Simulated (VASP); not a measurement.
The system is MnCl2.

```
CELL_PARAMETERS angstrom
0.00000 3.16372 3.16372
3.16372 0.00000 3.16372
3.16372 3.16372 0.00000
ATOMIC_POSITIONS crystal
Mn 0.00000 0.00000 0.00000
Cl 0.25000 0.25000 0.25000
Cl 0.75000 0.75000 0.75000
```

The cell comes from a database or a generator and needn't be the stable form of this composition.

Base run:

```yaml
Program: VASP 6.6.1
Functional: r2SCAN
Potentials_or_basis: VASP PAW PBE potentials, release 64 (Mn_pv, Cl)
Cutoff: 520 eV
k_mesh: 5 × 5 × 5
Occupations: gaussian, width 0.05 eV
Spin: no spin polarisation
Hubbard_terms: Mn d U = 6 eV
```

Its results: band gap on the k mesh none (metal or under the smearing width); pressure -5.9 GPa.

**Question.** The run is repeated on the same cell with these changes: spin from no spin polarisation to collinear spin, random start; further incar settings from ALGO = Normal; EDIFF = 1e-06; NBANDS = 20 to ALGO = Normal; EDIFF = 1e-07; NBANDS = 24. What comes out?

**Answer.** Band gap on the k mesh 3.57 eV, indirect (least direct gap 4.42 eV); pressure 2.1 GPa; net moment -5.00 μB per cell; site moments Mn -4.74; Cl -0.02 μB.

Caveats: the PAW data sets were made with another functional, which shifts forces and pressure a little; an odd number of electrons without spin polarisation forces a metal (some runs); a magnetic or distorted state may lie lower (some runs); U without spin polarisation on a metal has little footing (some runs); an odd mesh through Γ misses points on the zone boundary, where band edges often lie (some runs); a cell with one magnetic atom can't hold antiferromagnetic order, which such compounds often take (some runs).

Time and hardware: of two timed runs behind this (r2SCAN+U single point; inputs of 3 atoms), the shorter took 37 s of wall time and the longer 66 s, on one MPI rank of Intel Xeon 6975P-C (Granite Rapids). Launch command: `mpirun -np 1 vasp_std > vasp.out`. The hosts were shared with other jobs, which can slow a run.
